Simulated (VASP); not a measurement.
Runs of VASP 6.6.1 on ZrCu. It takes space group F-43m (No. 216, cubic). Conventional cell: a = 5.832 Å, b = 5.832 Å, c = 5.832 Å, α = 90.00°, β = 90.00°, γ = 90.00°. Around Zr (site symmetry -43m) lie 4 Cu at 2.53 Å. Cu (site symmetry -43m) has 4 Zr at 2.53 Å as nearest neighbours. The cell was built by a generator and needn't be a form met in nature.

```csv
task,level,spin,U,cell,k mesh,cutoff (eV),smearing,LDAUTYPE,hund's J,gap on the mesh (eV),pressure (GPa)
relaxation of cell and atoms,PBE,off,-,relaxed,8 × 8 × 8,600,methfessel-paxton 0.2 eV,-,-,none,0.0
single point,PBEsol+U,off,"Cu d U = 5 eV, J = 0.5 eV, Zr d U = 2 eV, J = 0.5 eV","atoms moved at random, drawn with an rms of 0.1 Å",8 × 8 × 8,520,methfessel-paxton 0.1 eV,1,0.5,none,-1.9
single point,PBE,off,-,as given,8 × 8 × 8,520,fermi-dirac 0.05 eV,-,-,none,0.1
optical spectrum,PBEsol+D3,"SOC, no magnetisation",-,as given,6 × 6 × 6,520,methfessel-paxton 0.2 eV,-,-,-,(a)
```

Alike in all rows: potentials or basis VASP PAW PBE potentials, release 64 (Zr_sv, Cu).

Task: Estimate the missing entries.

Result: (a) -5.8.

Caveats: the PAW data sets were made with another functional, which shifts forces and pressure a little (some runs); U without spin polarisation on a metal has little footing (some runs); the U is typed as a test and isn't derived for this compound (some runs); spectra need much finer meshes, so this one isn't converged (some runs); independent-particle spectra lack excitons (some runs).

A k mesh can miss the band edges, and rows without SOC leave out spin-orbit coupling on Zr.

A gap of «none» marks a metal or a gap under the smearing width.

Cost: 4 timed runs behind this (inputs of 2 atoms) took 23 s to 5.1 min of wall time each, on one MPI rank of Intel Xeon Platinum 8375C (Ice Lake). Of these: PBE single point, 23 s; PBE cell relaxation, 54 s; PBEsol+U single point, 5.1 min. Launch command of the longest: `mpirun -np 1 vasp_std > vasp.out`. Each time covers all that its run computed. The hosts were shared with other jobs, which can slow a run.
